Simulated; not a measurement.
Level of theory: DFT PBE, scalar-relativistic, plane waves, PAW. Settings: cutoff 420 eV, Γ-centred meshes spaced at most about 0.3 Å⁻¹, and about 0.25 Å⁻¹ or finer for metals (2π included), Gaussian smearing. No spin polarisation.

These are static total energies at zero pressure.

Two relaxed structures of Si₃P₂:

A.

```
CELL_PARAMETERS angstrom
3.45577 0.00000 0.00000
0.00000 3.45577 0.00000
0.00000 0.00000 6.66507
ATOMIC_POSITIONS crystal
Si 0.00000 0.00000 0.00000
Si 0.50000 0.00000 0.70553
Si 0.00000 0.50000 0.29447
P 0.50000 0.00000 0.32829
P 0.00000 0.50000 0.67171
```

B.

```
CELL_PARAMETERS angstrom
-2.28529 2.28529 3.84100
2.28529 -2.28529 3.84100
2.28529 2.28529 -3.84100
ATOMIC_POSITIONS crystal
Si 0.00000 0.00000 0.00000
Si 0.34697 0.34697 0.00000
Si 0.65303 0.65303 0.00000
P 0.75000 0.25000 0.50000
P 0.25000 0.75000 0.50000
```

Question: Which would you expect to be lower, and how large is the difference?

Answer: A is lower, by 18 meV/atom. A has space group P-4m2 (No. 115), 15.9 Å³/atom and no gap on its mesh; B has space group I4/mmm (No. 139), 16.0 Å³/atom and no gap. Counting P atoms around Si (those within 1.25 times the shortest such distance or 1.15 times the sum of covalent radii; the shortest distance is added where it is long for a bond; a slash parts the counts of unlike sites), A has Si 4 from 2.8 Å/5 and B has Si 4/8 from 3.0 Å. B holds Si–Si pairs (shortest 2.35 Å); in A the shortest Si–Si distance is 2.61 Å, near bonding range too. Even the lower one lies +0.30 eV/atom against the reference forms of the elements (uncorrected), so neither is stable at this level. In A, around Si on a site of symmetry -4m2 lie 4 Si at 2.61 Å and 4 P at 2.79 Å; around Si on a site of symmetry 2mm lie 5 P at 2.45–2.51 Å and 2 Si at 2.61 Å; around P lie 5 Si at 2.45–2.51 Å and 2 Si at 2.79 Å. In B, Si on a site of symmetry 4/mmm has 2 Si at 2.67 Å and 8 P at 2.99 Å; Si on a site of symmetry 4mm is surrounded by 1 Si at 2.35 Å, 4 P at 2.40 Å and 1 Si at 2.67 Å; P has 4 Si at 2.40 Å and 4 Si at 2.99 Å. Both come from invented guesses.

For metals, differences of a few meV/atom aren't resolved. Cells relaxed within their symmetry can be saddle points.
